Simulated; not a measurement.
This guess for AlBP2 is about to be relaxed.

```cif
data_structure
_symmetry_space_group_name_H-M 'P 1'
_symmetry_Int_Tables_number 1
_cell_length_a 3.5464
_cell_length_b 3.5464
_cell_length_c 5.8211
_cell_angle_alpha 90.000
_cell_angle_beta 90.000
_cell_angle_gamma 120.000
_cell_volume 63.40
loop_
_atom_site_label
_atom_site_type_symbol
_atom_site_fract_x
_atom_site_fract_y
_atom_site_fract_z
_atom_site_occupancy
Al1 Al 0.66667 0.33333 0.50007 1
B1 B 0.33333 0.66667 0.00007 1
P1 P 0.33333 0.66667 0.37493 1
P2 P 0.66667 0.33333 0.87493 1
```

Theory: DFT PBE, scalar-relativistic, plane waves, PAW. Cutoff 420 eV, Gaussian smearing, Γ-centred meshes. Cell and atoms relax first on a coarse mesh and then on a converged one. In between, the cell is made exact in the group found at 0.06 Å. The steps can't lower the symmetry of their start. No spin polarisation.

A guess keeps its type if space group and coordination stay and the shape of the cell changes little (axis ratios within about 15 %, angles within 6°); the volume may change.

Question: Will the relaxed cell still be of the starting type?

Answer: It keeps its type. The symmetry stays P3m1 (No. 156). The volume per atom grows by 1.9 %, from 15.9 to 16.1 Å³. The shortest distance goes from 2.17 Å (Al–P and B–P) to 1.99 Å (B–P). The ratio c/a of the conventional cell changes by a factor of 1.04. Counting neighbours within 15 % of an atom's shortest distance, the start has Al 4, B 4, P 4 and the end Al 4, B 4, P 4.

Formation energies are uncorrected and refer to the elements' standard structures at the same level. The references include black phosphorus.

Question: At what energy does it end?

Answer: −0.221 eV/atom.

The last run used a 12×12×6 mesh (in the run's order of axes) for its 4-atom cell and Gaussian smearing of 0.02 eV. The reference form of P is held partly by dispersion forces, which this level lacks. A structure relaxed within its symmetry needn't be a true minimum. Another cell of AlBP2 relaxed alike, in P-4m2, lies 48 meV/atom lower, so this cell isn't the stable form at this level.

Wall time of the runs with 4 atoms in the input, where recorded: PBE single point, 3.3 s; PBE cell relaxation (4 runs), 24 to 73 s each. They ran on one thread of AMD EPYC 7R43 (Zen 3). Launch command: `dft run input.yaml --threads 1 --pin off --max-ram 2560MiB --backend cpu --events-out ev --progress --plain --runs-dir out`. The times give a sense of scale, and aren't a controlled comparison. The hosts were shared, so the times are rough. The program was a development build.
